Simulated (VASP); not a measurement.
Write the native input for VASP 6.6.1 that does the following.

| Item | Value |
| --- | --- |
| Task | relaxation of cell and atoms |
| Functional | PBE |
| Potentials or basis | VASP PAW PBE potentials, release 64 (Te, Pt) |
| Cutoff | 520 eV |
| k mesh | 5 × 5 × 5 |
| Occupations | gaussian, width 0.15 eV |
| Spin | no spin polarisation |
| Further INCAR settings | PREC = Normal; ALGO = Fast; EDIFF = 0.0001; IBRION = 2; EDIFFG = -0.08; NSW = 24; ISIF = 3 |

The structure of Te2Pt lies in POSCAR:

```
Te2Pt
1.0
   -2.7330061300      2.7330061300      3.3385665700
    2.7330061300     -2.7330061300      3.3385665700
    2.7330061300      2.7330061300     -3.3385665700
Te Pt
2 1
Direct
    0.7500000000      0.2500000000      0.5000000000
    0.2500000000      0.7500000000      0.5000000000
    0.5000000000      0.5000000000      0.0000000000
```

The cell was built by a generator and needn't be a form met in nature.

One way to write it, as run:

INCAR

```
SYSTEM = Te2Pt
  ALGO = Fast
  EDIFF = 1E-4
  EDIFFG = -0.08
  ENCUT = 520
  GGA = PE
  IBRION = 2
  ISIF = 3
  ISMEAR = 0
  LASPH = .True.
  LCHARG = .False.
  LREAL = .False.
  LWAVE = .False.
  NELM = 60
  NSW = 24
  PREC = Normal
  SIGMA = 0.15
```

KPOINTS

```
k-points
0
Gamma
  5 5 5
  0 0 0
```

Potentials or basis: VASP PAW PBE potentials, release 64 (Te, Pt).

Launch:

```sh
$ cat potpaw_PBE.64/Te/POTCAR potpaw_PBE.64/Pt/POTCAR > POTCAR
$ mpirun -np 1 vasp_std > vasp.out
```

It gave:

```json
{
 "Relaxed volume": "25.85 Å³/atom",
 "Relaxed cell": "a = 4.786 Å, b = 4.786 Å, c = 4.786 Å, α = 120.00°, β = 120.00°, γ = 90.00°",
 "Space group after relaxing (to 0.05 Å)": "Fm-3m (No. 225)",
 "Energy gained by relaxing": "352.8 meV/atom",
 "Ionic steps": "10",
 "Pressure after relaxing": "0.3 GPa",
 "Band gap on the k mesh": "none (metal or under the smearing width)"
}
```

Caveat: the volume moved by over 15 % at a fixed basis, so the end points are rough.

It took 45 s on 1 thread of AMD EPYC 9R45 96-Core Processor (Zen 5), with other jobs on the host, peak memory 0.15 GiB.
